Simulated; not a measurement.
Sb started on a Mg site in rocksalt MgS, 64 atoms, charge +1

All numbers come from an electronic-structure code (PAW, plane waves, no spin–orbit coupling) at the single k point (¼, ¼, ¼) without its symmetry partners. The atoms were relaxed with PBEsol in a fixed cell; other functionals are single points on those atoms unless said otherwise. The valence top and gap of the host come from its small cell on a dense mesh, with the band extrema sought between the mesh points, lined up by the mean potential, PBEsol gap 2.73 eV, HSE06 gap 3.83 eV, r²SCAN gap 3.49 eV. The charge correction uses an assumed dielectric constant of 10.

Cell: a = 10.364 Å, b = 10.364 Å, c = 10.364 Å, α = 90.00°, β = 90.00°, γ = 90.00°.

Nearest atoms after relaxation, from the placed atom (for vacancies from the middle of the vacant sites): S at 2.65 Å, S at 2.65 Å, S at 2.65 Å, S at 2.65 Å, S at 2.65 Å, S at 2.65 Å.

Chemical potentials μ are those of reference phases of the elements at zero temperature by the same functional (the usual solids, diamond for C, grey Sn, and the molecules H2, N2, O2, F2, Cl2, Br2 and S8).

```
functional  E(defect) − E(host) − Σ nμ + q·E_VBM (eV)  monopole (eV)  alignment (eV)  formation energy at E_F = VBM (eV)  moment (μB)              wall time, shared host
    PBEsol                                       1.70           0.20            0.10                                2.00  0 (no spin)  4.1 s on NVIDIA GB200 (relaxation)
```

**Question.** Estimate the formation energy and moment that HSE06 gives on these atoms.

**Answer.** 1.98 eV at E_F = VBM (1.67 eV before the monopole term 0.20 eV and the alignment 0.11 eV), moment 0 (no spin). r²SCAN gives 2.52 eV.

**Question.** How does the monopole term follow by hand for this cubic cell?

**Answer.** q²·α·e²/(4πε₀)/(2εL) with the Madelung constant α = 2.837 and e²/4πε₀ = 14.40 eV·Å: 1 × 2.837 × 14.40 / (2 × 10 × 10.364) = 0.20 eV.

HSE06 one-electron levels near the gap (the ten most localised at most), from the host's valence top, not corrected for the charge's images:

```tsv
level (eV)	spin	filling	atoms sharing it	element of the atom with most weight
-0.30	both	2.00	31.6	spread
-0.30	both	2.00	31.6	spread
-0.28	both	2.00	33.8	spread
-0.05	both	2.00	38.3	spread
-0.05	both	2.00	38.3	spread
0.50	both	2.00	13.2	Sb
4.10	both	0.00	9.5	Sb
```

r²SCAN one-electron levels near the gap (the ten most localised at most), from the host's valence top, not corrected for the charge's images:

```tsv
level (eV)	spin	filling	atoms sharing it	element of the atom with most weight
-0.28	both	2.00	31.2	spread
-0.28	both	2.00	31.3	spread
-0.27	both	2.00	33.8	spread
-0.04	both	2.00	38.1	spread
-0.04	both	2.00	38.1	spread
0.44	both	2.00	13.3	Sb
3.63	both	0.00	8.5	Sb
```

All elements are taken at their own reference at once; growth conditions shift these energies, within the limits that competing phases set.

One k point and a cell of this size can leave errors of several tenths of an eV in such numbers.
